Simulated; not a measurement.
# Al started on a Ti site and a Ba vacancy, 3.44 Å apart on the ideal sites in cubic perovskite BaTiO3, 39 atoms, charge −1

All numbers come from an electronic-structure code (PAW, plane waves, no spin–orbit coupling) at the single k point (¼, ¼, ¼) without its symmetry partners. The atoms were relaxed with PBEsol in a fixed cell; other functionals are single points on those atoms unless said otherwise. The valence top and gap of the host come from its small cell on a dense mesh, with the band extrema sought between the mesh points, lined up by the mean potential, PBEsol gap 1.81 eV, r²SCAN gap 2.22 eV. The charge correction uses an assumed dielectric constant of 300.

Cell: a = 7.940 Å, b = 7.940 Å, c = 7.940 Å, α = 90.00°, β = 90.00°, γ = 90.00°.

Nearest atoms after relaxation, from the placed atom (for vacancies from the middle of the vacant sites): O at 1.94 Å, O at 1.94 Å, O at 1.94 Å, O at 1.96 Å, O at 1.96 Å, O at 1.96 Å, Ba at 3.43 Å, Ba at 3.43 Å.

Chemical potentials μ are those of reference phases of the elements at zero temperature by the same functional (the usual solids, diamond for C, grey Sn, and the molecules H2, N2, O2, F2, Cl2, Br2 and S8).

```csv
functional,E(defect) − E(host) − Σ nμ + q·E_VBM (eV),monopole (eV),alignment (eV),formation energy at E_F = VBM (eV),moment (μB),"wall time, shared host"
PBEsol,10.79,0.01,1.13,11.93,2.0,98 s on 7 threads of Neoverse-V2 (relaxation)
r²SCAN,11.60,0.01,1.13,12.74,2.0,47 s on 7 threads of Neoverse-V2
```

Problem. How does the monopole term follow by hand for this cubic cell?

Solution. q²·α·e²/(4πε₀)/(2εL) with the Madelung constant α = 2.837 and e²/4πε₀ = 14.40 eV·Å: 1 × 2.837 × 14.40 / (2 × 300 × 7.940) = 0.01 eV.

r²SCAN one-electron levels near the gap (the ten most localised at most), from the host's valence top, not corrected for the charge's images:

```csv
level (eV),spin,filling,atoms sharing it,element of the atom with most weight
-0.20,down,1.00,18.8,spread
-0.06,down,0.00,8.7,O
-0.06,down,0.00,8.7,O
```

The charge may sit partly in a band of the host, at the cell's one k point and not at the band edge; then the formation energy is too high and the charge correction doesn't apply as it stands.

PBEsol tends to spread a hole over several anions where a hybrid would trap it on one, and single points on PBEsol atoms lack that distortion.

All elements are taken at their own reference at once; growth conditions shift these energies, within the limits that competing phases set.

The ideal cubic host may itself distort, and that gain is in these energies.

One k point and a cell of this size can leave errors of several tenths of an eV in such numbers.
